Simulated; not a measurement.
## Notes on a calculation: ThTeO (PbFCl-type structure)

Level of theory: DFT, PBE, scalar-relativistic, no spin polarisation; plane waves to 420 eV with PAW datasets, 8×8×4 k-mesh, Gaussian smearing of 0.05 eV. The datasets are the program's generated set soft_2.

The Crystallography Open Database holds a cell of this formula and space group, from which this one stands far in volume, proportions or bonds. The database's entry of this formula in the relaxed cell's space group, P4/nmm, has axes of 4.117 × 4.117 × 7.529 Å and 21.27 Å³/atom (2012), the relaxed one 4.037 × 4.037 × 9.126 Å and 24.78.

Starting cell:

```
Th O Te
1.0
     4.13573    0.00000    0.00000
     0.00000    4.13573    0.00000
     0.00000    0.00000    8.46982
Th O Te
2 2 2
Direct
  0.50000 0.00000 0.15696
  0.00000 0.50000 0.84304
  0.00000 0.00000 0.00000
  0.50000 0.50000 0.00000
  0.50000 0.00000 0.65246
  0.00000 0.50000 0.34754
```

The steps in volume:

| run | level | k-mesh | kind | V (Å³/atom) | P (GPa) | E − E(final) (meV/atom) | gap on the mesh (eV) |
| --- | --- | --- | --- | --- | --- | --- | --- |
| 1 | PBE | 8×8×4 | shape and atoms relaxed, volume fixed | 24.15 | 0.1 | 0.4 | 0.69 |
| 2 | PBE | 8×8×4 | shape and atoms relaxed, volume fixed | 24.56 | 0.0 | 0.1 | 0.72 |
| 3 | PBE | 8×8×4 | shape and atoms relaxed, volume fixed | 24.78 | 0.0 | 0.0 | 0.74 |

The cell is relaxed to zero pressure at this level.

The final structure (symmetry read at 0.01 Å). It takes space group P4/nmm (No. 129, tetragonal). Conventional cell: a = 4.037 Å, b = 4.037 Å, c = 9.126 Å, α = 90.00°, β = 90.00°, γ = 90.00°. Th (site symmetry 4mm) has 4 O at 2.41 Å as nearest neighbours. O (site symmetry -4m2) is surrounded by 4 Th at 2.41 Å. Te (site symmetry 4mm) is surrounded by 4 Th at 3.29 Å and 4 O at 3.59 Å. (Shells end 15 % past the nearest neighbour.)

```tsv
atom	site	symmetry	x	y	z
Th	2c	4mm	0.5000	0.0000	0.1447
O	2a	-4m2	0.0000	0.0000	0.0000
Te	2c	4mm	0.5000	0.0000	0.6752
```

- At the final geometry the gap, band path included, is 0.74 eV.
- The elastic tensor is positive definite (smallest eigenvalue 5.5 GPa).
- Against the elements' standard states, run alike and uncorrected, the formation energy is -2.61 eV/atom.
- The runs in the table took roughly 5 core-minutes.

**What lies behind the numbers.**

Within 0.6 eV of the edges the projected states are 70 % Te 5p at the top of the valence band and 47 % Th 5f at the bottom of the conduction band. The conduction edge mixes several shells, so no single label fits the gap.

Semilocal functionals underestimate band gaps, commonly by a third or more. Scalar-relativistic only: spin–orbit splittings of the heavy atoms' levels are missing. The structure is layered, and this functional has no dispersion term, so the layers' spacing is poorly fixed, often too long, and so is what hangs on it.

Hardware for the timed run behind this: 4 threads of Arm Neoverse V2. The host was shared, and the program was a development build.
